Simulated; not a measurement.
# Al3Ga2P5: a closer look at a trial structure, part 3 of 3

This session takes a relaxed cell of Al3Ga2P5 and sets out to get the carriers' masses and repeat the electronic structure at other levels of theory.

DFT PBE, scalar-relativistic, plane waves, PAW. The steps go on from the part before.

**5. Level of theory: PBEsol**

Input file input.yaml:

```yaml
crystal:
  lattice:
    - [-1.9470742915, 1.9470742915, 13.7661303498]
    - [1.9470742915, -1.9470742915, 13.7661303498]
    - [1.9470742915, 1.9470742915, -13.7661303498]
  atoms:
    - { symbol: Al, position: [0.8999888321, 0.8999888321, 0.0] }
    - { symbol: Al, position: [0.5, 0.5, 0.0] }
    - { symbol: Al, position: [0.1000111679, 0.1000111679, 0.0] }
    - { symbol: Ga, position: [0.7000139021, 0.7000139021, 0.0] }
    - { symbol: Ga, position: [0.2999860979, 0.2999860979, 0.0] }
    - { symbol: P, position: [0.4499806213, 0.9499806213, 0.5] }
    - { symbol: P, position: [0.0500193787, 0.5500193787, 0.5] }
    - { symbol: P, position: [0.6498031207, 0.1498031207, 0.5] }
    - { symbol: P, position: [0.25, 0.75, 0.5] }
    - { symbol: P, position: [0.8501968793, 0.3501968793, 0.5] }
basis:
  ecutwfc: 420
kpoints:
  mp_grid: { grid: [10, 10, 10] }
  band_path:
    path:
      - [[0.0, 0.0, 0.0], [0.0, 0.0, 0.5], [0.25, 0.25, 0.25], [0.0, 0.5, 0.0], [0.0, 0.0, 0.0], [0.5, 0.5, -0.5], [0.25500128, 0.74499872, -0.25500128]]
      - [[-0.25500128, 0.25500128, 0.25500128], [0.0, 0.0, 0.0]]
      - [[0.0, 0.0, 0.5], [-0.01000256, 0.01000256, 0.5]]
      - [[0.5, 0.5, -0.01000256], [0.5, 0.5, -0.5]]
    npoints: 14
hamiltonian:
  xc: pbesol
scf:
  occupations: { method: gaussian, width: 0.02 }
  n_extra_bands: 25
output:
  forces: true
  stress: true
  eigenvalues: true
  populations: true
  dos: { projected: true, de: 0.02, nscf_kmesh: { grid: [15, 15, 15] } }
  bader: true
  write_density: true
  write_potential: true
  elf: true
  volumetric_format: npy
```

On the command line:

```sh
> dft run input.yaml --threads 4 --pin off --max-ram 8192MiB --backend cpu --events-out ev --progress --plain --runs-dir out
```

Standard output:

```text
Warning: RAYON_NUM_THREADS=4 ignored (pool sized by the plan → 4); use --threads N
basis.fft_grid_basis auto: the FFT boxes are laid along the combinations [[1, -1, 0], [0, 1, 0], [1, 0, 1]] of the cell's own vectors, 5.507, 14.039 and 3.894 Å long. The dense box has 40×96×27 points. Along the cell's own vectors, as sized, it would have 96×96×96, 8.53 times as many. Of the 8 symmetry operations that the crystal satisfies within crystal.symmetry.tolerance (time reversal apart; of a slab, those that keep its plane) the dense box along the cell's own vectors carries 8, and the one as laid loses 7 of those. basis.fft_grid_basis: typed keeps the cell's own vectors: state it where this run's energies or levels are differenced outside the engine with another run's, or held beside a run that keeps those vectors. Those combinations have planes normal to reciprocal vector 3, as the cell's own vectors have. Each planar average written beside output.write_density, output.write_potential has a row for each plane of the box: 27. The volumetric files lie along those combinations, not along the cell's own vectors: a cube or XSF file states them, and fields.json those of NumPy files.
scf.n_extra_bands = 25 over 30 filled bands (N_el = 60.0): the run solves 55 bands
Engine: dft, x86_64-unknown-linux-gnu
Pseudopotentials: kind: paw
Pseudopotential: Al, paw, valence charge 3, recommended cutoff 420 eV (normal), Al.paw
Pseudopotential: Ga, paw, valence charge 13, recommended cutoff 420 eV (normal), Ga.paw
Pseudopotential: P, paw, valence charge 5, recommended cutoff 420 eV (normal), P.paw
Functional definition: PBEsol
  exchange = pbesol_x
  correlation = pbesol_c
Crystal: 10 atoms, lattice volume = 208.755 Å³
Basis set: ecut = 420 eV, 4139 PW (Γ), FFT grids on a1−a2, a2, a1+a3, exchange–correlation on 80×192×54 points (8 copies of the dense FFT grid, shifted against one another)
Bands: 55, of which v1, the nominal top of the filled ones, is band 30 counted from 1 (29 counted from 0)
Symmetry: 8 space group operations
Space group: I-4m2 (ITA 119), of the structure as read, at distance tolerance 5.9e-5 Å
k-points: 102 of 1000 (time reversal used)
Non-local potential: Al, projectors of the file, l = 0: 2, l = 1: 2, l = 2: 1
Non-local potential: Ga, projectors of the file, l = 0: 2, l = 1: 2, l = 2: 3, l = 3: 1
Non-local potential: P, projectors of the file, l = 0: 2, l = 1: 2, l = 2: 2
PAW form: soft (Blöchl's): semilocal exchange-correlation on the pseudo side does not see the compensation charge
PAW frozen core: Al, regenerated for the run's functional, and the local potential with it (the file was generated under x = pbe(κ = 0.804, μ = 0.2195149727645171), c = pbe(β = 0.06672455060314922))
PAW frozen core: Ga, regenerated for the run's functional, and the local potential with it (the file was generated under x = pbe(κ = 0.804, μ = 0.2195149727645171), c = pbe(β = 0.06672455060314922))
PAW frozen core: P, regenerated for the run's functional, and the local potential with it (the file was generated under x = pbe(κ = 0.804, μ = 0.2195149727645171), c = pbe(β = 0.06672455060314922))
PAW one-centre angular grid: Al, 110 points (default); XC on 64 Gauss nodes
PAW one-centre angular grid: Ga, 590 points (default); XC on 64 Gauss nodes
PAW one-centre angular grid: P, 110 points (default); XC on 64 Gauss nodes
Initial density: superposition of atomic densities (neutral atoms: chi_scale 0, normalization atom), corrected by the library's trained network
Initial wavefunctions: pseudopotential atomic-orbital guess
Functional: x = pbesol(κ = 0.804, μ = 0.12345679012345678), c = pbesol(β = 0.046)
SCF iter   1: F=—  HF=-12765.287519 eV  |F-HF|=—  |Δ(HF+E_count)|=         —  Δρ=4.10e-3  dr2=6.47e-2  ethr=1.77e-3  ⟨swp⟩=8.1  Hψ=32365  notcnv=0  defer=691
preconditioner: auto → Resta (q_TF=auto, 2.216 Å⁻¹)  ε∞=3.1  [insulator: Δε(μ)=1.416 eV  Ē_g=13.838 eV  σ=0.020 eV  W_gap=1.00  n_scr=32 (ndim 8)  ℏωp=19.9 eV  f_vac=0.000  D(μ)=0.00/eV (n_scr^D=0)  ε∞_Penn≈3.1]
SCF iter   2: F=—  HF=-12765.267887 eV  |F-HF|=—  |Δ(HF+E_count)|=   1.96e-2  Δρ=2.26e-3  dr2=1.85e-2  ethr=1.08e-4  ⟨swp⟩=2.0  Hψ=8010  notcnv=0  defer=1742
SCF iter   3: F=—  HF=-12765.263915 eV  |F-HF|=—  |Δ(HF+E_count)|=   3.97e-3  Δρ=6.42e-4  dr2=6.84e-4  ethr=3.08e-5  ⟨swp⟩=2.6  Hψ=6815  notcnv=0  defer=1964
SCF iter   4: F=—  HF=-12765.263794 eV  |F-HF|=—  |Δ(HF+E_count)|=   1.20e-4  Δρ=2.02e-4  dr2=1.12e-4  ethr=1.14e-6  ⟨swp⟩=2.0  Hψ=6892  notcnv=0  defer=1964
SCF iter   5: F=—  HF=-12765.263769 eV  |F-HF|=—  |Δ(HF+E_count)|=   2.51e-5  Δρ=8.01e-5  dr2=1.44e-5  ethr=1.87e-7  ⟨swp⟩=2.0  Hψ=6594  notcnv=0  defer=1964
SCF iter   6: F=—  HF=-12765.263845 eV  |F-HF|=—  |Δ(HF+E_count)|=   7.62e-5  Δρ=1.36e-5  dr2=4.32e-7  ethr=2.40e-8  ⟨swp⟩=2.0  Hψ=5555  notcnv=0  defer=1964
SCF iter   7: F=-12765.263846 eV  HF=-12765.263846 eV  |F-HF|=9.99e-9  |Δ(HF+E_count)|=   3.99e-7  Δρ=3.03e-6  dr2=1.86e-8  ethr=1.67e-10  ⟨swp⟩=20.5  Hψ=50018  notcnv=0
SCF 1 converged in 7 iterations: F = -12765.263846 eV  dr2 = 1.86e-8
NSCF: frozen V_eff on 130 k-points
NSCF: frozen V_eff on 288 k-points
SCF converged after 7 iterations
Free energy (F): -12765.263846 eV
Harris-Foulkes:  -12765.263846 eV  (|F-HF|=9.99e-9)
Internal energy: -12765.263846 eV  (E = F + TS)
E sigma→0 (E₀):  -12765.263846 eV
Fermi energy:    6.241935 eV
--- Per-component energies (eV) ---
  E_band       = -140.699471
  E_kinetic    = 648.810386
  E_local      = -7003.438089  (includes V_loc(G=0)·N_el)
  E_nonlocal   = 1054.364973
  E_hartree    = 3268.962955
  E_xc         = -558.812920
  E_vxc        = -505.307771  (∫ρ·V_xc dr)
  E_paw        = -8034.927860  (= ΣΔE_a)
  E_vpaw       = -873.066787  (= ΣTr[D̂ρ^β])
  E_aug_tail   = -0.000198  (compensation charges beyond the density's cutoff)
  E_ewald      = -2142.236945
  E_core_change = 2.013853  (= ΣΔE_core)
  E_smearing   = -0.000000  (= −TS)
  E_closure    = -0.000000  (closes the sum)
  Σ components = -12765.263846   (vs F -12765.263846, Δ=0.00e0)
--- Forces (eV/Å), atoms counted from 1 ---
  atom   1  Al    -0.00000000     0.00000000    -0.00595755
  atom   2  Al    -0.00000000     0.00000000    -0.00000000
  atom   3  Al    -0.00000000     0.00000000     0.00595755
  atom   4  Ga    -0.00000000     0.00000000     0.00548229
  atom   5  Ga    -0.00000000     0.00000000    -0.00548229
  atom   6  P      0.00000000     0.00000000    -0.00045548
  atom   7  P      0.00000000     0.00000000     0.00045548
  atom   8  P      0.00000000     0.00000000     0.10275821
  atom   9  P     -0.00000000     0.00000000     0.00000000
  atom  10  P      0.00000000     0.00000000    -0.10275821
  max |Σ_I F_I| component: 2.78e-17 eV/Å
--- Stress (GPa, compression-positive) ---
       -2.141756       0.000000      -0.000000
        0.000000      -2.141756       0.000000
       -0.000000      -0.000000      -2.182180
  P = ⅓ Tr σ = -2.1552 GPa (-21.552 kbar)
--- Band table (eV; the first three rows and the last of 102) ---
  k-point 0: bands = ["-8.8305", "-8.7775", "-8.7352", "-8.7352", "-8.7055", "-8.7055", "-8.6822", "-8.6662", "-8.6535", "-8.6437", "-6.3101", "-5.6446", "-5.6105", "-4.2424", "-4.1012", "-0.0192", "0.5565", "2.9372", "3.1410", "3.3180", "3.3180", "3.3889", "3.3889", "4.3924", "4.3924", "4.4348", "4.4348", "5.4870", "5.5099", "5.5099", "7.0178", "7.3462", "7.6307", "7.8237", "8.0478", "8.4684", "8.4887", "9.6327", "9.6502", "9.6965", "9.6965", "9.7132", "11.4661", "11.4661", "11.5905", "11.5905", "12.5180", "12.6545", "14.2543", "14.6117", "14.6141", "14.6141", "14.7716", "14.9893", "14.9893"]
  k-point 1: bands = ["-8.8263", "-8.7736", "-8.7433", "-8.7335", "-8.7106", "-8.7076", "-8.6783", "-8.6645", "-8.6548", "-8.6462", "-6.1525", "-5.5098", "-5.4745", "-4.1811", "-4.0387", "-0.0589", "0.5428", "2.3701", "2.5320", "2.9069", "2.9621", "3.1757", "3.2606", "3.9494", "4.0015", "4.4904", "4.7743", "4.8935", "5.1327", "5.1505", "7.7387", "8.0852", "8.3939", "8.4810", "8.7744", "9.1629", "9.1877", "9.2656", "9.7105", "9.7145", "10.2435", "10.2496", "10.9939", "11.0668", "11.2778", "11.3391", "12.9225", "12.9598", "13.0421", "13.1895", "13.5427", "14.6771", "14.7434", "14.8251", "15.0293"]
  k-point 2: bands = ["-8.8206", "-8.7662", "-8.7601", "-8.7266", "-8.7179", "-8.7100", "-8.6701", "-8.6635", "-8.6565", "-8.6525", "-5.6949", "-5.1251", "-5.0874", "-4.0312", "-3.8917", "-0.1954", "0.4614", "1.4636", "1.6425", "2.2379", "2.2463", "2.9846", "3.1259", "3.1866", "3.2255", "3.2428", "4.4146", "4.4239", "4.9030", "4.9189", "8.3194", "9.0384", "9.1398", "9.2719", "9.6224", "9.7763", "10.1564", "10.3159", "10.6576", "10.6632", "10.7966", "10.8182", "10.8802", "10.9096", "11.3379", "11.3864", "11.5342", "11.5473", "12.4076", "12.7908", "13.1814", "13.8854", "13.9865", "14.7213", "14.8636"]
  k-point 101: bands = ["-8.8305", "-8.7775", "-8.7352", "-8.7352", "-8.7055", "-8.7055", "-8.6822", "-8.6662", "-8.6535", "-8.6437", "-6.2550", "-5.9642", "-5.0014", "-4.9066", "-3.7434", "-0.3783", "1.5143", "1.6453", "3.2051", "3.2051", "3.7500", "3.7500", "3.8045", "3.8045", "4.3436", "4.7460", "5.0012", "5.0012", "5.2626", "5.2626", "6.9738", "7.4676", "7.6981", "7.7404", "8.3954", "8.7296", "8.9272", "9.1086", "9.2749", "9.3311", "10.1535", "10.1535", "10.3532", "10.3532", "13.0344", "13.0344", "13.1528", "13.1528", "13.1807", "13.5736", "13.9225", "14.0555", "14.2713", "14.8965", "15.3552"]
--- Löwdin populations: 10 sites ---
  site symbol       q [e]
     0     Al      2.6264
     1     Al      2.6230
     2     Al      2.6264
     3     Ga     12.9669
     4     Ga     12.9669
     5      P      5.3204
     6      P      5.3204
     7      P      5.1516
     8      P      4.9770
     9      P      5.1516
  spilling = 0.004492 (of n_electrons = 60.000000)
--- Bader charges: 10 sites ---
  site symbol  charge [e]  shift [e]
     0     Al      2.0645     0.0009
     1     Al      2.0634     0.0009
     2     Al      2.0645     0.0009
     3     Ga      0.7993     0.0006
     4     Ga      0.7993     0.0006
     5      P     -2.0629     0.0009
     6      P     -2.0629     0.0009
     7      P     -1.4348     0.0007
     8      P     -0.7956     0.0007
     9      P     -1.4348     0.0007
  estimated error of the sums over rays = 4.3e-4 e
```

It took 3 min on 4 threads of Intel Xeon Platinum 8375C at 2.90GHz (Ice Lake), shared host; peak memory 2.1 GiB.

By site:

| atom | Löwdin electrons | Bader charge (e) | Bader volume (Å³) |
| --- | --- | --- | --- |
| Al1 | 2.63 | +2.06 | 7.2 |
| Al2 | 2.62 | +2.06 | 7.2 |
| Al3 | 2.63 | +2.06 | 7.2 |
| Ga4 | 12.97 | +0.80 | 15.8 |
| Ga5 | 12.97 | +0.80 | 15.8 |
| P6 | 5.32 | -2.06 | 34.6 |
| P7 | 5.32 | -2.06 | 34.6 |
| P8 | 5.15 | -1.43 | 30.2 |
| P9 | 4.98 | -0.80 | 25.8 |
| P10 | 5.15 | -1.43 | 30.2 |

The Löwdin counts miss 0.27 of the 60 electrons, which the atomic orbitals do not span, so they are no charges.

From bands.tsv, the levels nearest the gap at the path's corners, in eV from the valence-band top:

```tsv
point	band 27	band 28	band 29	band 30	band 31	band 32	band 33	band 34
Γ	-1.07	-0.02	0.00	0.00	1.51	1.84	2.12	2.31
X	-2.61	-2.57	-2.30	-2.30	1.48	2.05	2.05	2.37
P	-2.41	-2.40	-2.39	-2.38	1.66	1.67	2.16	2.38
N	-0.96	-0.90	-0.88	-0.86	2.07	2.56	3.00	3.39
Γ	-1.07	-0.02	0.00	0.00	1.51	1.84	2.12	2.31
M	-0.51	-0.51	-0.25	-0.25	1.46	1.96	2.19	2.23
S	-0.98	-0.95	-0.88	-0.85	2.22	2.39	3.13	3.35
S0	-0.98	-0.95	-0.88	-0.85	2.22	2.39	3.13	3.35
Γ	-1.07	-0.02	0.00	0.00	1.51	1.84	2.12	2.31
X	-2.61	-2.57	-2.30	-2.30	1.48	2.05	2.05	2.37
R	-2.60	-2.56	-2.30	-2.30	1.49	2.05	2.06	2.37
G	-2.60	-2.56	-2.30	-2.30	1.49	2.05	2.06	2.37
M	-0.51	-0.51	-0.25	-0.25	1.46	1.96	2.19	2.23
```

Highest filled and lowest empty level along the path:

```
distance (1/Å)  highest filled (eV)  lowest empty (eV)
          0.00                 0.00               1.51
          0.33                -0.53               2.84
          0.65                -1.19               2.22
          0.98                -2.14               1.57
          1.16                -2.30               1.48
          1.19                -2.32               1.52
          1.22                -2.34               1.58
          1.25                -2.38               1.66
          1.49                -2.13               1.90
          1.72                -1.45               2.59
          1.95                -0.96               2.36
          2.18                -0.67               2.14
          2.41                -0.27               2.35
          2.64                -0.06               1.95
          2.88                 0.00               1.51
          2.94                -0.03               1.50
          3.01                -0.12               1.48
          3.07                -0.22               1.47
          3.22                -0.23               1.61
          3.44                -0.29               2.06
          3.67                -0.48               2.48
          3.90                -0.85               2.22
          4.07                -0.58               2.06
          4.31                -0.20               2.34
          4.54                -0.03               1.83
          4.72                -2.30               1.48
          4.72                -2.30               1.48
          4.73                -2.30               1.48
          4.74                -2.30               1.48
          4.82                -2.37               1.64
          5.14                -1.44               2.67
          5.46                -0.49               3.23
          5.78                -0.18               1.56
```

States per cell in windows of 1 eV, from dos.tsv and pdos.tsv (zero at the valence-band top):

```
from  to  total  Al 3s  Al 3p  Ga 4s  Ga 4p  P 3s  P 3p
  -8  -7   0.00   0.00   0.00   0.00   0.00  0.00  0.00
  -7  -6   0.46   0.00   0.01   0.21   0.01  0.01  0.20
  -6  -5   4.83   0.79   0.28   0.91   0.23  0.22  2.38
  -5  -4   2.84   0.58   0.21   0.15   0.10  0.27  1.51
  -4  -3   3.86   0.18   0.62   0.11   0.45  0.18  2.29
  -3  -2   6.86   0.19   1.17   0.11   0.83  0.16  4.35
  -2  -1   7.76   0.10   1.14   0.06   0.81  0.08  5.48
  -1   0   3.38   0.02   0.31   0.01   0.31  0.02  2.67
   0   1   0.00   0.00   0.00   0.00   0.00  0.00  0.00
   1   2   0.42   0.01   0.17   0.02   0.05  0.08  0.03
   2   3   4.70   0.33   0.97   0.64   0.55  0.62  0.93
   3   4   6.35   0.91   1.28   0.35   0.73  0.66  1.35
   4   5   7.68   0.51   2.10   0.19   1.38  0.45  1.40
   5   6   7.27   0.36   1.85   0.12   1.28  0.27  1.44
   6   7   5.64   0.30   1.28   0.10   0.88  0.27  1.11
```

A further 30 or so states lie below the table's range.

The maps below are laid out on this run's own conventional cell (a, b, c = 3.894, 3.894, 27.532 Å).

Density in a lattice plane of the grid's cell (edges 3.89 and 27.53 Å, at 0.000 of the third edge), which holds Al and Ga and P.

Values in e/Å³, 12 rows by 6 columns:
```
0.09 0.13 0.09 0.06 0.09 0.13
0.06 0.15 0.55 0.48 0.55 0.15
0.13 0.08 0.03 0.02 0.03 0.08
0.45 0.41 0.75 0.48 0.75 0.41
0.03 0.03 0.05 0.06 0.05 0.03
0.06 0.15 0.21 0.18 0.21 0.15
0.03 0.08 0.30 0.53 0.30 0.08
0.45 0.21 0.05 0.03 0.05 0.21
0.13 0.26 0.67 0.02 0.67 0.26
0.06 0.04 0.03 0.03 0.03 0.04
0.09 0.29 0.48 0.53 0.48 0.29
0.02 0.04 0.11 0.18 0.11 0.04
```
Columns run along the first of these edges and rows up along the second, over one cell in 6 and 12 even steps from the bottom left corner. Atoms in the plane (fractional): Al at (0.00, 0.90), Al at (0.00, 0.50), Al at (0.00, 0.10), Ga at (0.00, 0.70), Ga at (0.00, 0.30), P at (0.50, 0.45), P at (0.50, 0.05), P at (0.50, 0.65), P at (0.50, 0.25), P at (0.50, 0.85).

ELF in the same plane.

Ten even steps from '0' (0.01) to '9' (0.77):
```
320002
229892
399099
004740
320002
426762
388088
004840
320002
229892
398089
005850
320002
426762
388088
004740
320002
229892
398089
005850
```
Columns run along the first of these edges and rows up along the second, over one cell in 6 and 20 even steps from the bottom left corner. Atoms in the plane (fractional): Al at (0.00, 0.90), Al at (0.00, 0.50), Al at (0.00, 0.10), Ga at (0.00, 0.70), Ga at (0.00, 0.30), P at (0.50, 0.45), P at (0.50, 0.05), P at (0.50, 0.65), P at (0.50, 0.25), P at (0.50, 0.85).

Both are smooth fields of the valence electrons: close to the nuclei they are not physical.

Maxima of ELF outside the ion cores: 0.95 on the Al–P line, 1.1 Å from Al; 0.91 on the P–Ga line, 0.9 Å from P.

**6. Comparison of the levels of theory**

| level | gap (eV) | pressure (GPa) | CPU time | against the first |
| --- | --- | --- | --- | --- |
| PBE | 1.60 | 0.0 | 10 min | × 1 |
| r2SCAN | 1.90 | -1.8 | 15 min | × 1.5 |
| PBEsol | 1.46 | -2.2 | 12 min | × 1.2 |

All at the geometry relaxed with the first.

**7. Summary of results**

The summary covers parts 1 to 3.

| quantity | value |
| --- | --- |
| gap over the zone | 1.60 eV, indirect |
| valence top, conduction bottom (fractional k) | (0.000, 0.000, 0.000), (0.500, 0.500, 0.500) |
| hole masses | 0.12 to 4.23 m0 along the directions sampled |
| electron masses | 0.26 to 3.08 m0 along the directions sampled |
| gap (r2SCAN) | 1.90 eV, indirect on the path |
| Bader charges (r2SCAN) | Al +2.18, Ga +0.91, P -2.18 to -0.91 e |
| gap (PBEsol) | 1.46 eV, indirect on the path |
| Bader charges (PBEsol) | Al +2.06, Ga +0.80, P -2.06 to -0.80 e |

What this shows: The curvatures give 0.26 to 3.08 m0 for electrons and 0.12 to 4.23 m0 for holes. These cover the sampled directions only. The gap runs from 1.46 eV with PBEsol to 1.90 eV with r2SCAN. At this fixed cell PBEsol gives -2.2 GPa, so it would relax to a smaller volume.
